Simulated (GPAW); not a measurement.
A run of GPAW 26.7.0 is set up as follows.

The input run.py:

```python
import numpy as np
from ase.io import read
from gpaw import PW
from gpaw.dft import DFT
from gpaw.hubbard import aoom

atoms = read('POSCAR')
atoms.set_initial_magnetic_moments([3.0, 0.0])

dft = DFT(atoms,
          mode=PW(600),
          xc='PBE',
          kpts={'size': (7, 7, 7), 'gamma': True},
          occupations={'name': 'methfessel-paxton', 'order': 0, 'width': 0.05},
          setups={'Cr': ':d,2.0'},
          nbands=16,
          convergence={'density': 0.0001, 'energy': 1e-05},
          maxiter=120,
          txt='gpaw.txt')
print(f'Energy: {dft.calculate_energy():.6f} eV')
print('Forces (eV/A):')
print(dft.calculate_forces().round(4))
print('Stress (eV/A^3):', dft.calculate_stress().round(6))
print('Moments:', dft.magmoms()[1][:, 2].round(3))
dft.write_converged()
dft.write_gpw_file('gs.gpw')
for a, l in {0: 2}.items():
    setup = dft.setups[a]
    for s, D_ii in enumerate(dft.density.D_asii[a]):
        n_mm = aoom(D_ii, l, setup.l_j, setup.n_j, setup.N0_q)[0]
        print(f'atom {a} spin {s} trace {n_mm.trace():.4f} eigenvalues', *np.linalg.eigvalsh(n_mm).round(3))
        np.savetxt(f'occupation-{a}-{s}.dat', n_mm, fmt='%8.4f')
```

The input POSCAR:

```
CrN
1.0
    2.6064777300      0.0000000000      0.0000000000
    0.0000000000      2.6064777300      0.0000000000
    0.0000000000      0.0000000000      2.6064777300
Cr N
1 1
Direct
    0.0000000000      0.0000000000      0.0000000000
    0.5000000000      0.5000000000      0.5000000000
```

Potentials or basis: GPAW PAW data sets (gpaw-data 1.2.1), pw.

Run with:

```bash
$ OMP_NUM_THREADS=1 python run.py
```

(1) Estimate the site moments.

(2) What does it give for the pressure?

(3) Predict the net moment.

(4) Estimate the band gap on the k mesh.

Answers

(1) Cr +3.24; N -0.23 μB.

(2) 9.4 GPa.

(3) 3.00 μB per cell.

(4) none (metal or under the smearing width).

Caveat: the cutoff is short for stress and forces, so pressures can be off by a GPa or more; a cell with one magnetic atom can't hold antiferromagnetic order, which such compounds often take.

The GPAW run behind this (2 atoms in its input) took 30 s of wall time on one thread of Intel Xeon at 2.5 GHz (Skylake/Cascade Lake). The host was shared with other jobs.
